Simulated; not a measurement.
Pressure against volume in Hf3TiN3

The cell was found from a structure generator's guess, not taken from experiment.

Computed with DFT PBE, scalar-relativistic, plane waves, PAW. Settings of the last relaxation (7-atom cell): 420 eV, 10×10×4 k points, Gaussian smearing of 0.10 eV, no spin polarisation.

```xyz
7
Lattice="3.2047 0.0000 0.0000 0.0000 3.2047 0.0000 0.0000 0.0000 8.6604" Properties=species:S:1:pos:R:3 pbc="T T T"
Hf    0.0000    0.0000    0.0000
Hf    1.6024    1.6024    2.3635
Hf    1.6024    1.6024    6.2969
Ti    0.0000    0.0000    4.3302
N     1.6024    1.6024    0.0000
N     0.0000    0.0000    2.2083
N     0.0000    0.0000    6.4521
```

The cell was set to several volumes, with shape and atoms relaxed at each where symmetry leaves them free. Pressure is positive in compression, and energies count from the lowest row. No row has a gap on its mesh.

```csv
row,V (Å³/atom),P (GPa),ΔE (meV/atom)
1,11.182,38.42,163.3
2,11.563,?,?
3,11.944,16.17,36.3
4,12.325,7.45,8.6
5,12.706,0.00,0.0
6,13.088,-6.33,7.8
7,13.469,-11.70,29.6
8,13.977,-17.51,76.4
```

Question: Find B = −V·ΔP/ΔV from rows 4 and 6 and from rows 1 and 3, and from the two its slope B′ and its value B0 at zero pressure.

Answer: Rows 4 and 6 give −(12.325 + 13.088)/2 × (-6.33 − (7.45))/(13.088 − 12.325) = 229.5 GPa at a mean pressure of 0.56 GPa. Rows 1 and 3 give −(11.182 + 11.944)/2 × (16.17 − (38.42))/(11.944 − 11.182) = 337.6 GPa at a mean pressure of 27.30 GPa. So B′ = (337.6 − 229.5)/(27.30 − (0.56)) = 4.04 and B0 = 229.5 − 4.04 × (0.56) = 227.2 GPa. A third-order Birch–Murnaghan fit to all the energies gives B0 = 227.9 GPa and B′ = 4.4.

Question: Estimate the pressure and energy of row 2.

Answer: From row 5, V0 = 12.706 × (1 + (0.00)/227.2) = 12.706 Å³/atom. Murnaghan's form P = (B0/B′)·[(V0/V)^B′ − 1] gives (227.2/4.04) × [(12.706/11.563)^4.04 − 1] = 26.07 GPa; the computed pressure is 26.41 GPa, so the estimate is off by -0.34 GPa. The work of compression from row 3, with the mean of the two pressures, gives ΔE = 36.3 + (26.07 + 16.17)/2 × (11.944 − 11.563)/160.2 × 1000 = 86.5 meV/atom (1 eV/Å³ = 160.2 GPa); the computed value is 86.6 meV/atom.

These runs have no spin–orbit coupling, which can matter for Hf. All volumes keep the k mesh of the relaxed cell. A later test with randomly moved atoms came back to the same energy, though modes that don't fit the test's cell weren't probed.

Wall time of the runs with 7 atoms in the input, where recorded: PBE fixed-volume relaxation (7 runs), 88 s to 2.6 min each; PBE cell relaxation (2 runs), 2.4 to 3.5 min each. They ran on one thread of Arm Neoverse V2. Launch command: `dft run input.yaml --threads 1 --pin off --max-ram 2560MiB --backend cpu --events-out ev --progress --plain --runs-dir out`. The times give a sense of scale, and aren't a controlled comparison. The hosts were shared with other jobs. The program was a development build.
